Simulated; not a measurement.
input.yaml

```yaml
crystal:
  lattice:
    - [0.0, 1.811775043, 1.811775043]
    - [1.811775043, 0.0, 1.811775043]
    - [1.811775043, 1.811775043, 0.0]
  atoms:
    - { symbol: C, position: [0.5, 0.5, 0.5] }
    - { symbol: C, position: [0.75, 0.75, 0.75] }
hamiltonian:
  xc: lda
  pseudopotentials:
    kind: paw
    paw:
      C: "pseudopotentials/C.paw"
basis:
  ecutwfc: 420
  fft_grid_basis: typed
kpoints:
  mp_grid: { grid: [13, 13, 13], shift: [0, 0, 0] }
magnetization:
  spin_polarized: false
scf:
  occupations: { method: fermi_dirac, width: 0.05 }
  lower_state_search: "off"
output:
  stress: true
```

Output

```
Warning: the record states the generating functional pbe (its physics header spells it `PBE`), which answers neither for hamiltonian.xc's functional nor for the lda family's — results may be inconsistent (PPs are generated against a specific XC)
Engine: dft, aarch64-unknown-linux-gnu
Pseudopotentials: kind: paw
Pseudopotential: C, paw, valence charge 4, recommended cutoff 420 eV (normal) 
Functional definition: SPW92
  exchange = slater_x
  correlation = pw_c
Crystal: 2 atoms, lattice volume = 11.894 Å³
Basis set: ecut = 420 eV, 259 PW (Γ)
Bands: 8, of which v1, the nominal top of the filled ones, is band 4 counted from 1 (3 counted from 0)
Symmetry: 48 space group operations
Space group: Fd-3m (ITA 227), of the structure as read, at distance tolerance 2.3e-5 Å
k-points: 84 of 2197
Non-local potential: C, projectors of the file, l = 0: 2, l = 1: 2, l = 2: 1
PAW form: soft (Blöchl's): semilocal exchange-correlation on the pseudo side does not see the compensation charge
PAW frozen core: C, regenerated for the run's functional, and the local potential with it (the file was generated under x = pbe(κ = 0.804, μ = 0.2195149727645171), c = pbe(β = 0.06672455060314922))
PAW one-centre angular grid: C, 110 points (default); XC on 64 Gauss nodes
Initial density: superposition of atomic densities (neutral atoms: chi_scale 0, normalization atom), corrected by the library's trained network
Initial wavefunctions: pseudopotential atomic-orbital guess
Functional: x = slater, c = lda
SCF iter   1: F=—  HF=-485.894682 eV  |F-HF|=—  |Δ(HF+E_count)|=         —  Δρ=6.66e-3  dr2=1.73e-3  ethr=1.77e-3  ⟨swp⟩=4.7  Hψ=4301  notcnv=0
SCF iter   2: F=—  HF=-485.894212 eV  |F-HF|=—  |Δ(HF+E_count)|=   4.70e-4  Δρ=3.11e-3  dr2=3.80e-4  ethr=2.16e-5  ⟨swp⟩=1.0  Hψ=1356  notcnv=0
SCF iter   3: F=—  HF=-485.894103 eV  |F-HF|=—  |Δ(HF+E_count)|=   1.09e-4  Δρ=1.20e-4  dr2=1.63e-6  ethr=4.75e-6  ⟨swp⟩=1.0  Hψ=675  notcnv=0
SCF iter   4: F=—  HF=-485.894103 eV  |F-HF|=—  |Δ(HF+E_count)|=   2.50e-7  Δρ=4.37e-5  dr2=1.58e-7  ethr=2.04e-8  ⟨swp⟩=2.0  Hψ=1008  notcnv=0
iter 5 did not close the SCF: its close was put off for the readings that it lacked (scf_convergence_deferred on its scf_iter line)
SCF iter   5: F=-485.894103 eV  HF=-485.894103 eV  |F-HF|=3.03e-9  |Δ(HF+E_count)|=   6.70e-8  Δρ=9.70e-6  dr2=5.91e-9  ethr=1.97e-9  ⟨swp⟩=2.0  Hψ=1012  notcnv=0
SCF iter   6: F=-485.894103 eV  HF=-485.894103 eV  |F-HF|=1.31e-12  |Δ(HF+E_count)|=   2.32e-9  Δρ=2.96e-7  dr2=3.53e-12  ethr=7.39e-11  ⟨swp⟩=1.0  Hψ=2037  notcnv=0
SCF 1 converged in 6 iterations: F = -485.894103 eV  dr2 = 3.53e-12
SCF converged after 6 iterations
Free energy (F): -485.894103 eV
Harris-Foulkes:  -485.894103 eV  (|F-HF|=1.31e-12)
Internal energy: -485.894103 eV  (E = F + TS)
E sigma→0 (E₀):  -485.894103 eV
Fermi energy:    14.202519 eV
--- Per-component energies (eV) ---
  E_band       = 28.808722
  E_kinetic    = 181.219762
  E_local      = -127.736236  (includes V_loc(G=0)·N_el)
  E_nonlocal   = 54.787491
  E_hartree    = 27.211117
  E_xc         = -95.808644
  E_vxc        = -119.209923  (∫ρ·V_xc dr)
  E_paw        = -183.187263  (= ΣΔE_a)
  E_vpaw       = -14.674638  (= ΣTr[D̂ρ^β])
  E_aug_tail   = 0.000024  (compensation charges beyond the density's cutoff)
  E_ewald      = -342.506019
  E_core_change = 0.125665  (= ΣΔE_core)
  E_smearing   = -0.000000  (= −TS)
  E_closure    = 0.000000  (closes the sum)
  Σ components = -485.894103   (vs F -485.894103, Δ=0.00e0)
--- Stress (GPa, compression-positive) ---
      -31.220607      -0.000000       0.000000
        0.000000     -31.220607       0.000000
        0.000000      -0.000000     -31.220607
  P = ⅓ Tr σ = -31.2206 GPa (-312.206 kbar)
```

The run behind this (2 atoms in its input) needed 0.38 s on 2 threads (processor not recorded). The program was a development build.
